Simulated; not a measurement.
Molecular dynamics on a 1×1×1 supercell (4 atoms) of In₂BiSb (ordering on zincblende), relaxed with r2SCAN. Forces come from PBE in a plane-wave code: constant energy and volume (NVE), velocities drawn at 300 K, steps of 1 fs. Classical nuclei, no spin polarisation; a few dozen steps show the first response, not equilibrium. The structure comes from a prototype and may be hypothetical.

```yaml
crystal:
  lattice:
    - [2.3543136269, 1.3592636062, 7.6820532184]
    - [-2.3543136269, 1.3592636062, 7.6820532184]
    - [0.0, -2.7185272125, 7.6820532184]
  atoms:
    - { symbol: Sb, position: [-0.0003221504, -0.0003221504, -0.0003221504] }
    - { symbol: Bi, position: [0.5002647364, 0.5002647364, 0.5002647364] }
    - { symbol: In, position: [0.6269141623, 0.6269141623, 0.6269141623] }
    - { symbol: In, position: [0.1231432518, 0.1231432518, 0.1231432518] }
kpoints:
  mp_grid: { grid: [4, 4, 4] }
hamiltonian:
  xc: pbe
scf:
  occupations: { method: fermi_dirac, width: 0.026 }
md:
  ensemble: nve
  temperature: 300
  timestep: 1.0
  n_steps: 20
  initial_velocities: maxwell_boltzmann
  seed: 26
```

Run as `dft run input.yaml --threads 4 --pin off --max-ram 3686MiB --backend cpu --events-out ev --progress --plain --runs-dir out`. It took 46 s on 4 threads of Arm Neoverse V2, on a shared host; peak host memory 0.59 GiB.

```
step  t (fs)  T (K)  free energy F from step 0 (meV/atom)  kinetic energy (meV/atom)  largest force (eV/Å)
   0       0    300                                   0.0                       29.1                  0.04
   1       1    299                                   0.1                       29.0                  0.04
   2       2    299                                   0.1                       29.0                  0.06
   3       3    297                                   0.2                       28.8                  0.08
   4       4    296                                   0.4                       28.7                  0.10
   5       5    294                                   0.6                       28.5                  0.13
   6       6    292                                   0.8                       28.3                  0.15
   7       7    290                                   1.0                       28.1                  0.17
   8       8    287                                   1.3                       27.8                  0.19
   9       9    284                                   1.6                       27.5                  0.22
  10      10    280                                   1.9                       27.2                  0.24
  11      11    277                                   2.3                       26.8                  0.26
  12      12    273                                   2.6                       26.4                  0.28
  13      13    269                                   3.0                       26.0                  0.31
  14      14    264                                   3.5                       25.6                  0.33
  15      15    259                                   3.9                       25.1                  0.35
  16      16    254                                   4.4                       24.7                  0.37
  17      17    249                                   4.9                       24.2                  0.39
  18      18    244                                   5.5                       23.6                  0.41
  19      19    238                                   6.0                       23.1                  0.43
  20      20    232                                   6.6                       22.5                  0.46
```

The temperature goes from 300 K to 232 K in 20 fs. The conserved energy stays within 0.00 meV an atom. By the last step the atoms have moved 0.04 Å in the root mean square, the drift of the whole cell taken out, 0.06 Å at most.

Positions (Å) and forces (eV/Å) at step 20:
```
Sb   0.022   0.006   0.027    -0.117  -0.154  -0.246
Bi  -0.009  -0.009  11.522     0.023   0.259  -0.019
In   0.002  -0.022  14.398     0.109   0.146   0.417
In  -0.008   0.032   2.866    -0.015  -0.251  -0.152
```
